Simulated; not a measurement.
Structure: ZrGe2P4 (MoSi2N4-type monolayer), at its r2SCAN minimum. In-plane lattice: a = 3.701 Å, b = 3.701 Å, γ = 120.0°; thickness between the outer nuclei 9.60 Å. Around Zr lie 6 P at 2.62 Å; around P lie 1 Ge at 2.29 Å and 3 Zr at 2.62 Å; around Ge lie 4 P at 2.29–2.36 Å; around P lie 3 Ge at 2.36 Å.

```
Zr P Ge
1.0
     3.70121    0.00000    0.00000
    -1.85061    3.20534    0.00000
     0.00000    0.00000   42.40783
Zr P Ge
1 4 2
Direct
  0.00000 0.00000 0.30655
  0.33333 0.66667 0.34215
  0.66667 0.33333 0.27095
  0.66667 0.33333 0.41978
  0.33333 0.66667 0.19332
  0.33333 0.66667 0.39612
  0.66667 0.33333 0.21697
```
Two periodic directions, a and b.

The questions ask for values computed with an electronic-structure code on this geometry. No magnetic order and no zero-point or thermal motion; the cell was built from a prototype and may be hypothetical.

Problem. What gap does PBE give, and where are the band edges?

Solution. PBE gives no gap: the lowest nominally empty band dips 1.01 eV below the top of the last filled one (its bottom at M, the top at Γ), so the cell is a metal or semimetal at this level.

Problem. What does PBE+SOC give for the gap (12×12×1 mesh)?

Solution. With PBE+SOC the bands overlap by 0.98 eV (counted from 1, band 60 peaks at Γ and band 61 bottoms out at M): no gap.

Problem. What does r2SCAN give for the gap (12×12×1 mesh)?

Solution. r2SCAN gives no gap: the lowest nominally empty band dips 0.87 eV below the top of the last filled one (its bottom at M, the top at Γ), so the cell is a metal or semimetal at this level.

Problem. What do these levels agree on?

Solution. No level opens a gap, but no hybrid is among them, and semilocal functionals can close a real gap.

Only the levels marked +SOC include spin-orbit coupling.

Time and hardware: 5 timed runs behind this (inputs of 7 atoms) took 13 to 94 s of wall time each (median 50 s), on 4 threads of Arm Neoverse V1. Of these: PBE band structure, 13 s; r2SCAN single point, 23 s; PBE relaxation, 50 s; r2SCAN relaxation, 91 s. Launch command: `dft run input.yaml --threads 4 --pin off --max-ram 5529MiB --backend cpu --events-out ev --progress --plain --runs-dir out`. Each time covers all that its run computed. The hosts were shared, and the program was a development build.
